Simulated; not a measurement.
Computed with DFT PBE, scalar-relativistic, plane waves, PAW. Settings: cutoff 420 eV, Γ-centred meshes spaced at most about 0.3 Å⁻¹, and about 0.25 Å⁻¹ or finer for metals (2π included), Gaussian smearing. Spin is collinear.

Each guess is relaxed in cell and atoms at zero pressure, on a coarse mesh first where it starts far from rest and then on a converged one. The steps can't lower the symmetry of the start, but it can rise. Energies are static (0 K, no zero-point motion).

Two unrelaxed guesses for TaTiF4:

Guess 1. (collinear spin from parallel moments)

```cif
data_structure
_symmetry_space_group_name_H-M 'F-43m'
_symmetry_Int_Tables_number 216
_cell_length_a 6.8615
_cell_length_b 6.8615
_cell_length_c 6.8615
_cell_angle_alpha 90.000
_cell_angle_beta 90.000
_cell_angle_gamma 90.000
_cell_volume 323.04
loop_
_atom_site_label
_atom_site_type_symbol
_atom_site_symmetry_multiplicity
_atom_site_Wyckoff_symbol
_atom_site_fract_x
_atom_site_fract_y
_atom_site_fract_z
_atom_site_occupancy
Ti1 Ti 4 c 0.25000 0.25000 0.25000 1
Ta1 Ta 4 b 0.50000 0.00000 0.00000 1
F1 F 16 e 0.37539 0.12461 0.62461 1
```

Guess 2. (collinear spin from parallel moments)

```cif
data_structure
_symmetry_space_group_name_H-M 'F-43m'
_symmetry_Int_Tables_number 216
_cell_length_a 6.6166
_cell_length_b 6.6166
_cell_length_c 6.6166
_cell_angle_alpha 90.000
_cell_angle_beta 90.000
_cell_angle_gamma 90.000
_cell_volume 289.67
loop_
_atom_site_label
_atom_site_type_symbol
_atom_site_symmetry_multiplicity
_atom_site_Wyckoff_symbol
_atom_site_fract_x
_atom_site_fract_y
_atom_site_fract_z
_atom_site_occupancy
Ti1 Ti 4 b 0.50000 0.00000 0.00000 1
Ta1 Ta 4 d 0.25000 0.25000 0.75000 1
F1 F 16 e 0.12383 0.37617 0.37617 1
```

Question: Which guess leads to the lower structure, and by how much?

Answer: Both fall into one structure. Guess 1: F-43m at 13.5 Å³/atom → F-43m at 11.0 Å³/atom; Guess 2: F-43m at 12.1 Å³/atom → F-43m at 11.0 Å³/atom. Conventional cell: a = 6.420 Å. Around Ti lie 12 F at 2.66 Å and 4 Ta at 2.78 Å; Ta is surrounded by 12 F at 2.66 Å and 4 Ti at 2.78 Å; F has 6 F at 2.27 Å, 3 Ta at 2.66 Å and 3 Ti at 2.66 Å.

```cif
data_structure
_symmetry_space_group_name_H-M 'P 1'
_symmetry_Int_Tables_number 1
_cell_length_a 4.5399
_cell_length_b 4.5399
_cell_length_c 4.5399
_cell_angle_alpha 60.000
_cell_angle_beta 60.000
_cell_angle_gamma 60.000
_cell_volume 66.16
loop_
_atom_site_label
_atom_site_type_symbol
_atom_site_fract_x
_atom_site_fract_y
_atom_site_fract_z
_atom_site_occupancy
Ti1 Ti 0.50000 0.50000 0.50000 1
Ta1 Ta 0.75000 0.75000 0.75000 1
F1 F 0.12486 0.12486 0.12486 1
F2 F 0.62543 0.12486 0.12486 1
F3 F 0.12486 0.12486 0.62543 1
F4 F 0.12486 0.62543 0.12486 1
```

Ends held by symmetry can be saddle points. This end isn't the lowest form computed: that has space group P4/mmm (No. 123) and lies 290 meV/atom below it. Spin–orbit coupling, which can matter for Ta, is left out. In such compounds of Ti a zero gap at this level may well be an artefact, since no Hubbard U is applied. Another magnetic order may lie lower. Some types were kept out of the candidates beforehand, so the set may lack a known form.
